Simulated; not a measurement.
**Could CdPbO2 exist in this structure?**

Plane-wave DFT with scalar-relativistic PAW potentials. The crystal relaxes under PBEsol to P4/mmm with a = 3.508 Å, c = 4.949 Å, 15.23 Å³/atom. No spin polarisation. The structure is a made-up candidate, not known to be the stable one.

```cif
data_structure
_symmetry_space_group_name_H-M 'P4/mmm'
_symmetry_Int_Tables_number 123
_cell_length_a 3.5079
_cell_length_b 3.5079
_cell_length_c 4.9492
_cell_angle_alpha 90.000
_cell_angle_beta 90.000
_cell_angle_gamma 90.000
_cell_volume 60.90
loop_
_atom_site_label
_atom_site_type_symbol
_atom_site_symmetry_multiplicity
_atom_site_Wyckoff_symbol
_atom_site_fract_x
_atom_site_fract_y
_atom_site_fract_z
_atom_site_occupancy
Cd1 Cd 1 a 0.00000 0.00000 0.00000 1
Pb1 Pb 1 d 0.50000 0.50000 0.50000 1
O1 O 1 c 0.50000 0.50000 0.00000 1
O2 O 1 b 0.00000 0.00000 0.50000 1
```

Task: Test it against the elements, against displacements at the zone centre and against strain.

Result:
- Energy over the elements: -0.915 eV/atom (PBEsol, standard states in the same functional, gases uncorrected)
- Optical modes at Γ: all 9 real, 65 to 145 cm⁻¹ (PBEsol, no gap at this level, so no LO-TO term)
- Least eigenvalue of the elastic tensor: 36 GPa (PBEsol, smearing 0.15 eV on a cell relaxed with it; where the run has no gap this value hangs on mesh and smearing)

It passes all three tests. So it is a local minimum against everything tried and bound against the elements. Modes at other wave vectors, other structures and decomposition into other compounds weren't tested here.

Spin-orbit coupling is left out, which matters for the bands of heavy elements.

Time and hardware: 6 timed runs behind this took 1.5 s to 2.8 min of wall time each (median 16 s), on 1 to 4 threads (processor not recorded). Of these: PBEsol cell relaxation (4 atoms), 26 s on one thread; PBEsol elastic-constant run (4 atoms), 1.9 min on one thread; PBEsol phonon run, 2.8 min on one thread. This isn't a like-for-like benchmark. The program was a development build.
